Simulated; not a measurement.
**InGa₃N₄: relaxed-ion elastic tensor**

Method: DFT PBE, scalar-relativistic, plane waves, PAW. Settings: 420 eV plane-wave cutoff, Γ-centred 8×8×4 mesh, fixed occupations. No spin polarisation.

Relaxed structure:
```yaml
crystal:
  lattice:
    - [3.29417, 0.00000, 0.00000]
    - [0.00000, 3.29417, 0.00000]
    - [0.00000, 0.00000, 9.39765]
  atoms:
    - { symbol: In, position: [0.00000, 0.00000, 0.00000] }
    - { symbol: Ga, position: [0.50000, 0.50000, 0.26405] }
    - { symbol: Ga, position: [0.00000, 0.00000, 0.50000] }
    - { symbol: Ga, position: [0.50000, 0.50000, 0.73595] }
    - { symbol: N, position: [0.50000, 0.00000, 0.14742] }
    - { symbol: N, position: [0.00000, 0.50000, 0.38215] }
    - { symbol: N, position: [0.50000, 0.00000, 0.61785] }
    - { symbol: N, position: [0.00000, 0.50000, 0.85258] }
```

The cell was found from a structure generator's guess, not taken from experiment.

Question: Give the relaxed-ion elastic constants (GPa, Voigt order xx yy zz yz xz xy, on the Cartesian axes of the cell above).

Answer:
C11 = 296.9, C12 = 49.5, C13 = 123.0, C22 = 296.9, C23 = 123.0, C33 = 228.3, C44 = 116.4, C55 = 116.4, C66 = 51.0 GPa; the others vanish.

Question: Is the crystal stable against homogeneous strain?

Answer: Yes: the least eigenvalue of the tensor is 51.0 GPa.

Question: And the moduli of a polycrystal (Hill averages)?

Answer: B = 157 GPa, G = 85 GPa, E = 216 GPa, ν = 0.27.

Run time: the PBE elastic-constant run behind this (8 atoms in its input) took 3.7 min (wall time) on 4 threads of Intel Xeon 6975P-C (Granite Rapids), with a peak memory of 0.86 GiB. The command was `dft run input.yaml --threads 4 --pin off --max-ram 8192MiB --backend cpu --events-out ev --progress --plain --runs-dir out`. The host was shared, so the time is rough. The program was a development build.
